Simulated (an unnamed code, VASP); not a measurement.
## Cross-check of Ga26PtN27 (Pt_Ga) between VASP and the unnamed code

One calculation is typed for both programs; each brings its own data sets. How far apart do they land? The cell is taken from a series of runs on this material, whose earlier steps may have relaxed, scaled, displaced or heated it; both programs get it as it stands.

Calculated with the unnamed code; plane waves, with VASP 6.6.1 beside it; r2SCAN.

## 1. The structure

The cell holds 54 atoms: 26 Ga, 27 N and 1 Pt. Cell: a = 9.542 Å, b = 9.542 Å, c = 9.542 Å, α = 60.0°, β = 60.0°, γ = 60.0°. It derives from GaN (GaN (F-43m)). Nearest the centre at fractional (0.333, 0.667, 0.667): Pt54 at 0.03 Å, N43 at 2.03 Å, N35 at 2.03 Å, N44 at 2.06 Å, N41 at 2.06 Å, Ga12 at 3.20 Å, Ga7 at 3.20 Å, Ga25 at 3.20 Å. The cell carries charge +1.

As a file:

```
Ga N Pt
1.0
     0.00000    6.74729    6.74729
     6.74729    0.00000    6.74729
     6.74729    6.74729    0.00000
Ga N Pt
26 27 1
Direct
  0.00043 0.00004 0.00008
  0.99960 0.00047 0.33264
  0.99888 0.00613 0.66391
  0.00032 0.33264 0.00013
  0.99968 0.33443 0.33290
  0.00148 0.33254 0.66653
  0.99943 0.66515 0.00361
  0.99989 0.66634 0.33265
  0.99848 0.66433 0.66375
  0.33325 0.99968 0.00027
  0.33079 0.00644 0.33197
  0.33340 0.00220 0.66627
  0.33288 0.33072 0.00606
  0.33355 0.33275 0.33447
  0.33298 0.33065 0.66620
  0.33328 0.66419 0.00471
  0.33078 0.66454 0.33170
  0.66741 0.00023 0.00046
  0.66716 0.00010 0.33339
  0.66725 0.99962 0.66631
  0.66792 0.33226 0.00089
  0.66707 0.33270 0.33343
  0.67268 0.33081 0.66614
  0.66728 0.66531 0.00023
  0.67065 0.66528 0.33255
  0.67208 0.66413 0.66608
  0.08399 0.08305 0.08314
  0.08264 0.08466 0.41575
  0.08441 0.08263 0.75000
  0.08403 0.41682 0.08265
  0.08360 0.41653 0.41659
  0.08423 0.41604 0.75009
  0.08418 0.74971 0.08247
  0.08263 0.75028 0.41560
  0.07266 0.75521 0.74918
  0.41769 0.08199 0.08361
  0.41706 0.08288 0.41732
  0.41775 0.08210 0.75081
  0.41770 0.41555 0.08461
  0.41701 0.41621 0.41741
  0.42246 0.40168 0.75598
  0.41763 0.74984 0.08355
  0.41617 0.75562 0.40612
  0.42305 0.75253 0.75529
  0.75074 0.08264 0.08370
  0.75012 0.08311 0.41705
  0.75047 0.08204 0.75078
  0.75070 0.41621 0.08379
  0.74942 0.41693 0.41726
  0.75165 0.41548 0.75070
  0.74995 0.75008 0.08309
  0.74977 0.74979 0.41702
  0.75048 0.74982 0.75067
  0.33182 0.66550 0.66513
```

## 2. The unnamed code: single point, r2SCAN

The unnamed code runs on its PAW soft_1 files.

A single point takes one fixed geometry, so differences don't come from the geometry; what else differs is listed under the comparison.

input.yaml

```yaml
crystal:
  checkpoint: "../qp1_M2.relax.run"
  host: checkpoint
total_charge: 1
basis:
  ecutwfc: 500
  xc_grid: 2
hamiltonian:
  xc: r2scan
  pseudopotentials: { kind: paw, paw: { folder: soft_1 } }
kpoints:
  mp_grid: { grid: [2, 2, 2], shift: [0.5, 0.5, 0.5] }
magnetization:
  spin_polarized: true
  initial_magnetization: 2
  spin_locking: { lock_magnetization: hard }
scf:
  occupations: { method: fixed }
  max_iter: 60
output:
  forces: true
  eigenvalues: true
  charged_corrections:
    epsilon: 6.0
    static_epsilon: 10.56
    defect_position: [0.333333, 0.666667, 0.666667]
  eigenstates: { localisation: true }
  populations: true
  efg: {}
  band_densities: [{ bands: [v1, v1] }, { bands: [c1, c1] }]
  write_density: true
  write_potential: true
  volumetric_format: npy
  elf: true
checkpoint:
  read: "../qp1_M2.relax.run"
  write: "../qp1_M2.point.run"
  compress: false
  write_wavefunctions: false
  write_every: 100000
```

The run is started by

```
dft run input.yaml --threads 4 --pin off --max-ram 15073MiB --backend cpu --events-out ev --progress --plain --runs-dir out
```

Numbers of over 12 decimals in the logs are rounded to 6 here.

Output:

```text
Warning: This run holds its total moment fixed (magnetization.spin_locking.lock_magnetization: hard) and mixes its density by anderson or broyden (scf.mixing.algorithm, typed or taken by auto). Slabs with a fixed moment have converged under broyden above another state at the same moment, at the default mixing steps and at smaller ones, and under scf.lower_state_search: standard, light or off a state that such a mixer [...]
crystal.checkpoint: the structure is that of <dir>, a `relax` run, at its step 13: its result, under r2scan at a charge of 1 e; 54 atoms read, 0 with a starting moment; crystal.structure_sha256 for this input is
Pt: output.efg is read without spin–orbit coupling, which moves field gradients at and beside such atoms by some per cent and up to a factor of two; PAW files take it under magnetization.noncollinear and magnetization.spin_orbit
Engine: dft, x86_64-unknown-linux-gnu
Pseudopotentials: kind: paw
Pseudopotential: Ga, paw, valence charge 13, recommended cutoff 500 eV (meta_gga), soft_1/Ga.paw
Pseudopotential: N, paw, valence charge 5, recommended cutoff 500 eV (meta_gga), soft_1/N.paw
Pseudopotential: Pt, paw, valence charge 18, recommended cutoff 500 eV (meta_gga), soft_1/Pt.paw
Functional definition: r2SCAN
  parameter k0 = 0.174
  parameter k1 = 0.065
  parameter a1 = 4.9479
  exchange = r2scan_x(k0 = k0, k1 = k1, a1 = a1)
  correlation = r2scan_c
Crystal: 54 atoms, lattice volume = 614.353 Å³
Basis set: ecut = 500 eV, 15593 PW (Γ), exchange–correlation on 144×144×144 points (8 copies of the dense FFT grid, shifted against one another)
Bands: 300, of which v1, the nominal top of the filled ones, is band 245 counted from 1 (244 counted from 0)
Symmetry: 1 space group operations
Space group: P1 (ITA 1), of the structure as read, at distance tolerance 8.5e-5 Å
Magnetic group: BNS 1.1 (UNI 1), of the structure as read, at distance tolerance 8.5e-5 Å
k-points: 4 of 8 (time reversal used)
Non-local potential: Ga, projectors of the file, l = 0: 2, l = 1: 2, l = 2: 3, l = 3: 1
Non-local potential: N, projectors of the file, l = 0: 2, l = 1: 2, l = 2: 1
Non-local potential: Pt, projectors of the file, l = 0: 3, l = 1: 2, l = 2: 2, l = 3: 1
PAW form: soft (Blöchl's): semilocal exchange-correlation on the pseudo side does not see the compensation charge
PAW frozen core: Ga, regenerated for the run's functional (the file was generated under x = pbe(κ = 0.804, μ = 0.219515), c = pbe(β = 0.066725))
PAW frozen core: N, regenerated for the run's functional (the file was generated under x = pbe(κ = 0.804, μ = 0.219515), c = pbe(β = 0.066725))
PAW frozen core: Pt, regenerated for the run's functional (the file was generated under x = pbe(κ = 0.804, μ = 0.219515), c = pbe(β = 0.066725))
PAW one-centre angular grid: Ga, 590 points (default); XC on 160 Gauss nodes
PAW one-centre angular grid: N, 302 points (default); XC on 160 Gauss nodes
PAW one-centre angular grid: Pt, 590 points (default); XC on 160 Gauss nodes
Initial density: read from a saved state, or passed on in memory by an earlier SCF of this step, an earlier step, the calling program or the single point that the run made first
Stability of the state it starts from, as read at its close in the collinear treatment: not read, because the mixer in use, unlike msr1, does not test its closes by its own steps (another_mixer); its run was given moments
Starting moments: Σ|m| = 2 μB on 54 of 54 sites; this step starts from the density that it was given
Initial wavefunctions: those read from a saved state, or passed on in memory by an earlier step or the calling program
Functional: x = r2scan, c = r2scan; τ floored in thin density (d = 2e-4 eV/Å³)
SCF iter   1: F=—  HF=-121515.146343 eV  |F-HF|=—  |Δ(HF+E_count)|=         —  Δρ=9.44e-7 (↑7.93e-7 ↓9.44e-7)  dr2=1.43e-8  dr2_τ=1.48e-10  dr2_m=2.59e-10  M=2.000 μB ∫|m|=2.132 μB  β_m=1.20  ethr=9.22e-12  ⟨swp⟩=3.0  Hψ=5900  notcnv=0
preconditioner: auto → Resta (q_TF=auto, 2.627 Å⁻¹)  ε∞=4.6  [insulator: Δε(μ)=0.010 eV  Ē_g=17.218 eV  n_scr=168 (ndim 8)  ℏωp=32.9 eV  f_vac=0.001  ε∞_Penn≈4.6]
spin=Collinear: Resta preconditioning applied to the charge; magnetization (m = ρ↑ − ρ↓) channel mixes plain (no charge-response kernel on spin).
[...]
k-point 2 ↑: bands = [... 241 lower, 9.2437, 9.2445, 9.4502, 10.0026, 10.3049, 10.6736, 13.5139, 14.0589, ... 51 higher]
  k-point 3 ↓: bands = [... 241 lower, 9.2883, 9.3172, 9.5462, 10.8591, 11.2937, 11.4309, 13.6012, 14.1003, ... 51 higher]
--- Löwdin populations: 54 sites ---
  site symbol       q [e]    m [muB]
     0     Ga     12.1483     0.0001
     1      N      5.7969    -0.0002
     2     Ga     12.1470     0.0002
     3      N      5.7988    -0.0022
     4     Ga     12.1681     0.0041
     5      N      5.7987    -0.0005
     6     Ga     12.1482     0.0002
     7      N      5.7979    -0.0018
     8     Ga     12.1527    -0.0002
     9      N      5.7967     0.0005
    10     Ga     12.1524    -0.0004
    11      N      5.7988    -0.0004
    12     Ga     12.1737     0.0015
    13      N      5.7980    -0.0016
    14     Ga     12.1525    -0.0003
    15      N      5.7993    -0.0014
    16     Ga     12.1671     0.0024
    17      N      5.6989     0.1697
    18     Ga     12.1447    -0.0020
    19      N      5.7882     0.0156
    20     Ga     12.1678     0.0043
    21      N      5.7988    -0.0007
    22     Ga     12.1690    -0.0030
    23      N      5.7940     0.0366
[...]
46     Ga     12.1718     0.0010
    47      N      5.7991    -0.0016
    48     Ga     12.1453    -0.0013
    49      N      5.7820    -0.0062
    50     Ga     12.1733     0.0017
    51      N      5.7982    -0.0016
    52     Ga     12.1702    -0.0036
    53      N      5.7922     0.0350
  spilling = 0.001804 (of n_electrons = 490.000000)
--- Band densities, each state counted as filled ---
  window                                       electrons  max residual (eV)  cut levels
  bands: [v1, v1]                    1.000000 + 1.000000             2.7e-5           0
  bands: [c1, c1]                    1.000000 + 1.000000             2.7e-5           0
```

Elapsed: 2.3 min, on 4 threads of Intel Xeon Platinum 8259CL at 2.50GHz (Skylake/Cascade Lake), shared host; peak memory 4.8 GiB.

## 3. VASP: single point, r2SCAN

The same cell, functional and mesh now go to VASP, with its own data sets.

Lines of VASP's logs that name or quote its potential files are left out.

INCAR

```
SYSTEM = Ga26PtN27
PREC = Accurate
ENCUT = 580
EDIFF = 1E-06
NELM = 200
ISMEAR = 0
SIGMA = 0.01
LREAL = Auto
ALGO = Normal
METAGGA = R2SCAN
LASPH = .TRUE.
NELECT = 482
NBANDS = 280
ISPIN = 2
MAGMOM = 0 0 0 0 -0 -0 0 -0 0 -0 0 0 0 -0 0 0 0 -0 0 -0 0 0 0 -0 0 0 -0 -0 -0 -0 0 -0 -0 -0 0.12 0.01 -0 0.03 -0 -0 0.19 0.02 0.11 0.25 0 -0 0.01 0 -0 -0 -0.01 -0 0.03 0.64
LMAXMIX = 4
LORBIT = 11
LWAVE = .FALSE.
LCHARG = .FALSE.
ISIF = 2
ISYM = 0
NUPDOWN = 2
GGA_COMPAT = .FALSE.
LMIXTAU = .TRUE.
KPAR = 4
```

POSCAR

```
Ga26PtN27
1.0
    0.0000000000      6.7472908298      6.7472908298
    6.7472908298      0.0000000000      6.7472908298
    6.7472908298      6.7472908298      0.0000000000
Ga N Pt
26 27 1
Direct
    0.0004287372      0.0000413420      0.0000750712
    0.9996021551      0.0004730284      0.3326387859
    0.9988769883      0.0061313138      0.6639111466
    0.0003166093      0.3326381488      0.0001285149
    0.9996800667      0.3344312839      0.3328957382
    0.0014759797      0.3325353432      0.6665338444
    0.9994263024      0.6651546447      0.0036109235
    0.9998895968      0.6663420128      0.3326534721
    0.9984782943      0.6643282341      0.6637538647
    0.3332490755      0.9996837591      0.0002652085
    0.3307915648      0.0064431501      0.3319662912
    0.3333986524      0.0021960103      0.6662669556
    0.3328830854      0.3307182143      0.0060634078
    0.3335481397      0.3327520723      0.3344716873
    0.3329782101      0.3306493329      0.6662007816
    0.3332808356      0.6641864324      0.0047089027
    0.3307773164      0.6645355981      0.3317005619
    0.6674099943      0.0002279833      0.0004576557
    0.6671584919      0.0001020976      0.3333924089
    0.6672520973      0.9996222480      0.6663108948
    0.6679248755      0.3322625600      0.0008886137
    0.6670739943      0.3326968617      0.3334341990
    0.6726809417      0.3308119553      0.6661400018
    0.6672762070      0.6653091052      0.0002271261
    0.6706483542      0.6652835243      0.3325523646
    0.6720833504      0.6641257900      0.6660759988
    0.0839895533      0.0830535628      0.0831437526
    0.0826361976      0.0846558219      0.4157535207
    0.0844083078      0.0826314683      0.7499954740
    0.0840296965      0.4168245943      0.0826521691
    0.0835969241      0.4165296756      0.4165881203
    0.0842311399      0.4160354191      0.7500915837
    0.0841834857      0.7497081495      0.0824722488
    0.0826323733      0.7502791355      0.4156007151
    0.0726646469      0.7552134508      0.7491755413
    0.4176917765      0.0819889212      0.0836143807
    0.4170560373      0.0828756806      0.4173209798
    0.4177492749      0.0821002552      0.7508111103
    0.4176987624      0.4155531600      0.0846061017
    0.4170067611      0.4162084099      0.4174080828
    0.4224642995      0.4016811859      0.7559761366
    0.4176277354      0.7498362615      0.0835451817
    0.4161733098      0.7556239187      0.4061236530
    0.4230481544      0.7525278286      0.7552907433
    0.7507418738      0.0826377427      0.0837047062
    0.7501249509      0.0831078013      0.4170462329
    0.7504694702      0.0820364431      0.7507811492
    0.7506951101      0.4162114395      0.0837863595
    0.7494221986      0.4169276451      0.4172604426
    0.7516479559      0.4154819285      0.7506966174
    0.7499534121      0.7500823905      0.0830889118
    0.7497667450      0.7497928793      0.4170160572
    0.7504845817      0.7498209052      0.7506682864
    0.3318245249      0.6654974081      0.6651313606
```

KPOINTS

```
Points of the shifted mesh
8
Reciprocal
 0.2500000000  0.2500000000  0.2500000000 1
 0.2500000000  0.2500000000  0.7500000000 1
 0.2500000000  0.7500000000  0.2500000000 1
 0.2500000000  0.7500000000  0.7500000000 1
 0.7500000000  0.2500000000  0.2500000000 1
 0.7500000000  0.2500000000  0.7500000000 1
 0.7500000000  0.7500000000  0.2500000000 1
 0.7500000000  0.7500000000  0.7500000000 1
```

The projector-augmented-wave data sets are Ga_d, N and Pt (PBE family, release 64).

The run is started by

```
mpirun -np 8 vasp_std
```

Output:

```text
[banner, memory and clock lines left out]
running    8 mpi-ranks, on    1 nodes
[...]
|                                                                             |
|           W    W    AA    RRRRR   N    N  II  N    N   GGGG   !!!           |
|           W    W   A  A   R    R  NN   N  II  NN   N  G    G  !!!           |
|           W    W  A    A  R    R  N N  N  II  N N  N  G       !!!           |
|           W WW W  AAAAAA  RRRRR   N  N N  II  N  N N  G  GGG   !            |
|           WW  WW  A    A  R   R   N   NN  II  N   NN  G    G                |
|           W    W  A    A  R    R  N    N  II  N    N   GGGG   !!!           |
|                                                                             |
|     For optimal performance we recommend to set                             |
|       NCORE = 2 up to number-of-cores-per-socket                            |
|     NCORE specifies how many cores store one orbital (NPAR=cpu/NCORE).      |
|     This setting can greatly improve the performance of VASP for DFT.       |
[...]
DAV:   5    -0.768068427924E+03   -0.46516E+02   -0.45900E+02 15240   0.490E+01BRMIX: very serious problems
 the old and the new charge density differ
 old charge density:   483.00000 new  482.00000
BRMIX: very serious problems
 the old and the new charge density differ
 old charge density:   483.00000 new  482.00000
BRMIX: very serious problems
 the old and the new charge density differ
 old charge density:   483.00000 new  482.00000
BRMIX: very serious problems
 the old and the new charge density differ
 old charge density:   483.00000 new  482.00000
    0.451E+01
DAV:   6    -0.668468806500E+03    0.99600E+02   -0.24271E+02 13864   0.586E+01    0.452E+01
DAV:   7    -0.638001825964E+03    0.30467E+02   -0.56004E+01 10584   0.207E+01    0.113E+01
DAV:   8    -0.626428237566E+03    0.11574E+02   -0.84698E+00 11248   0.151E+01    0.769E+00
DAV:   9    -0.631450691872E+03   -0.50225E+01   -0.28004E+00 10632   0.897E+00    0.368E+00
[...]
DAV:  22    -0.631761531103E+03    0.43167E-05   -0.32850E-06  6792   0.156E-02    0.296E-03
DAV:  23    -0.631761527687E+03    0.34159E-05   -0.26086E-06  6000   0.901E-03    0.189E-03
DAV:  24    -0.631761527360E+03    0.32790E-06   -0.66999E-07  5248   0.416E-03
   1 F= -.63176153E+03 E0= -.63176152E+03  d E =-.147807E-04  mag=     2.0000
```

Hardware: 8 MPI ranks of AMD EPYC 9R45 (Zen 5), shared host.

Parts of OUTCAR (step 3):

```text
  FREE ENERGIE OF THE ION-ELECTRON SYSTEM (eV)
  ---------------------------------------------------
  free  energy   TOTEN  =      -631.7615273595 eV

  energy  without entropy=     -631.7615125788  energy(sigma->0) =     -631.76151997

 magnetization (x)
# of ion       s       p       d       tot
------------------------------------------
    1        0.000   0.000   0.000   0.000
    2        0.000   0.000   0.000   0.000
    3        0.001   0.001   0.005   0.007
    4        0.000   0.000   0.000   0.000
    5       -0.000  -0.000  -0.000  -0.001
    6       -0.000  -0.000  -0.000  -0.001
    7        0.001   0.000   0.002   0.004
    8       -0.000  -0.000  -0.000  -0.001
    9        0.000   0.001   0.006   0.008
   10       -0.000  -0.000  -0.000  -0.001
   11        0.002   0.002   0.003   0.007
   12       -0.001  -0.002   0.006   0.004
   13        0.001  -0.000   0.003   0.004
[...]
--------------------------------------------------
tot          0.072   0.754   0.829   1.655

[... 1 further part left out ...]
```

The run ends at a pressure of -0.08 GPa, with forces up to 0.31 eV/Å.

## 4. Side by side

Known differences besides the potentials themselves: VASP starts from the moments at which the unnamed code ended; VASP keeps PBE cores, the unnamed code makes them for the functional; fixed occupations in the unnamed code, narrow Gaussian smearing in VASP; the cutoff is 500 eV in the unnamed code and 580 eV in VASP (PREC = Accurate, projectors in real space); site moments are counted in spheres of each program's own size. Total energies have different zeros and are not compared.

Both answers:

| quantity | unnamed code | VASP | difference |
| --- | --- | --- | --- |
| total moment, fixed by the input (μB) | 2.00 | 2.00 | 0.00 |
| moment on Pt54 (μB) | 0.64 | 0.92 | -0.28 |
| moment on N44 (μB) | 0.25 | 0.23 | +0.02 |
| moment on N41 (μB) | 0.19 | 0.14 | +0.05 |
| moment on N35 (μB) | 0.12 | 0.14 | -0.02 |
| moment on N43 (μB) | 0.12 | 0.10 | +0.02 |

Forces on 7 of the 54 atoms, those with the largest forces and the largest differences (eV/Å; atoms numbered as in POSCAR):

| atom | unnamed code x, y, z | VASP x, y, z |
| --- | --- | --- |
| Ga7 | 0.003, 0.000, 0.000 | -0.012, -0.079, 0.047 |
| Ga13 | 0.002, 0.001, -0.001 | 0.088, -0.029, -0.006 |
| Ga18 | 0.000, 0.004, -0.003 | -0.056, 0.044, 0.019 |
| N35 | -0.006, 0.000, 0.000 | 0.229, 0.026, -0.196 |
| N41 | -0.002, -0.007, -0.001 | -0.044, -0.167, 0.186 |
| N43 | -0.006, -0.011, -0.013 | -0.261, 0.174, -0.003 |
| Pt54 | -0.004, -0.003, 0.006 | -0.107, 0.158, 0.033 |

The forces differ by 46 meV/Å r.m.s., where the r.m.s. force is 0.003 eV/Å in the unnamed code and 0.047 eV/Å in VASP: the atoms lie near their places of rest in the unnamed code, so a percentage would say little (all taken over all components). The cell carries a charge of +1 e against a uniform background, so its pressure also hangs on how the neutralising background is counted, and in a defect's cell a gap may be the spacing between its levels.

## 5. Results

```json
{"r.m.s. force difference (single point, r2SCAN)": "46 meV/Å"}
```

In words: The r.m.s. force difference is 46 meV/Å (single point, r2SCAN), beyond the 12 meV/Å picked in this series as the mark of a large difference. The data sets hold unlike numbers of valence electrons (490 in the unnamed code and 482 in VASP), so part of the differences may come from the potentials. What causes the difference of the single point, r2SCAN pair stays open here. How closely two codes agree says nothing of how well the functional describes the real material.

[Lines on the potential files, build, host, timing and source positions are cut from VASP's logs without a mark.]

[Logs are printed without paths, hosts, clocks, repeated set-up lines and the standing remarks that a program may print on its own settings, such as how far it seeks lower states.]

[Hosts, paths, dates, database ids (printed as entryN), source tags and the programs' standing remarks are cut or masked in the printed files.]

[VASP runs that did not converge can be left out without a line of their own.]
